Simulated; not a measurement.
## O started on a Ti site next to Ti started in the widest void in rutile TiO2, 73 atoms, charge +1

All numbers come from an electronic-structure code (PAW, plane waves, no spin–orbit coupling) at the single k point (¼, ¼, ¼) without its symmetry partners. The atoms were relaxed with PBEsol in a fixed cell; other functionals are single points on those atoms unless said otherwise. The valence top and gap of the host come from its small cell on a dense mesh, with the band extrema sought between the mesh points, lined up by the mean potential, PBEsol gap 1.87 eV, r²SCAN gap 2.24 eV. The charge correction uses an assumed dielectric constant of 100.

Cell: a = 9.183 Å, b = 9.183 Å, c = 8.817 Å, α = 90.00°, β = 90.00°, γ = 90.00°.

Nearest atoms after relaxation, from the placed atom (for vacancies from the middle of the vacant sites): O at 1.95 Å, O at 1.99 Å, O at 2.00 Å, Ti at 2.15 Å, O at 2.32 Å, O at 2.39 Å, O at 2.39 Å, Ti at 2.94 Å.

Chemical potentials μ are those of reference phases of the elements at zero temperature by the same functional (the usual solids, diamond for C, grey Sn, and the molecules H2, N2, O2, F2, Cl2, Br2 and S8).

| functional | E(defect) − E(host) − Σ nμ + q·E_VBM (eV) | monopole (eV) | alignment (eV) | formation energy at E_F = VBM (eV) | moment (μB) | wall time, shared host |
| --- | --- | --- | --- | --- | --- | --- |
| PBEsol | 4.65 | 0.02 | 0.03 | 4.70 | 3.0 | 29 s on NVIDIA GB300 (relaxation) |
| r²SCAN | 5.33 | 0.02 | 0.03 | 5.38 | 1.0 | 12 s on NVIDIA GB300 |

r²SCAN one-electron levels near the gap (the ten most localised at most), from the host's valence top, not corrected for the charge's images:

| level (eV) | spin | filling | atoms sharing it | element of the atom with most weight |
| --- | --- | --- | --- | --- |
| -0.19 | down | 1.00 | 40.1 | spread |
| -0.15 | up | 1.00 | 12.3 | O |
| -0.08 | up | 1.00 | 16.7 | O |
| -0.01 | down | 1.00 | 9.3 | O |
| 1.01 | up | 0.00 | 4.3 | O |
| 1.48 | down | 0.00 | 4.3 | O |
| 1.99 | down | 0.00 | 4.2 | O |

All elements are taken at their own reference at once; growth conditions shift these energies, within the limits that competing phases set.

One k point and a cell of this size can leave errors of several tenths of an eV in such numbers.
